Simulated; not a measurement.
# Cs2SeBr6: reading a single point

```
Se Cs Br
1.0
     0.00000    5.25664    5.25664
     5.25664    0.00000    5.25664
     5.25664    5.25664    0.00000
Se Cs Br
1 2 6
Direct
  0.00000 0.00000 0.00000
  0.25000 0.25000 0.25000
  0.75000 0.75000 0.75000
  0.76500 0.23500 0.23500
  0.23500 0.76500 0.23500
  0.23500 0.76500 0.76500
  0.76500 0.23500 0.76500
  0.23500 0.23500 0.76500
  0.76500 0.76500 0.23500
```

Single point with r2SCAN, spin-orbit coupling. Cutoff 500 eV, PAW datasets, 4×4×4 Γ-centred k mesh, fermi-dirac filling (width 0.1 eV).

The state carries no moments; the state need not be the lowest.

(1) Is it stable against the elements?

(2) Is the cell too large or too small?

(3) Which atom feels the largest force, and which way?

(4) Which element gives electrons and which takes them?

(5) Which orbitals make up the band edges?

(6) Metal or insulator? Give the gap.

Origin: a known structure type with other elements, at an estimated volume, so it need not be a known compound.

Answers

(1) -1.03 eV an atom against the elements' usual phases (free molecules for gases, crystals otherwise, with no correction for O₂ or N₂), so it is bound against them; other compounds may still compete. Relaxing would lower it.

(2) The pressure is 4.5 GPa (compression positive), so with the atoms held at these fractions the cell would first expand; the forces are large, so a full relaxation may end otherwise.

(3) The largest is on Br7 (and as large on other atoms): 1.23 eV/Å, components (0.00, -1.23, 0.00). It makes 180° with the line to a nearest neighbour, Se1 at 2.47 Å, pointing away from it.

(4) Bader charges in e: Cs +0.85, Se +0.95, Br -0.44. In the mean Se gives up most and Br takes most.

(5) Within 0.7 eV of the edges, the states project mainly on Br p (93 %) below the gap and on Br p (46 %) and Se p (43 %) above it.

(6) The gap is 2.26 eV, indirect (the least direct gap found is 2.50 eV). A semilocal functional usually gives too small a gap.

The run behind this (9 atoms in its input) took 2.9 min on 4 threads (processor not recorded). The program was a development build.
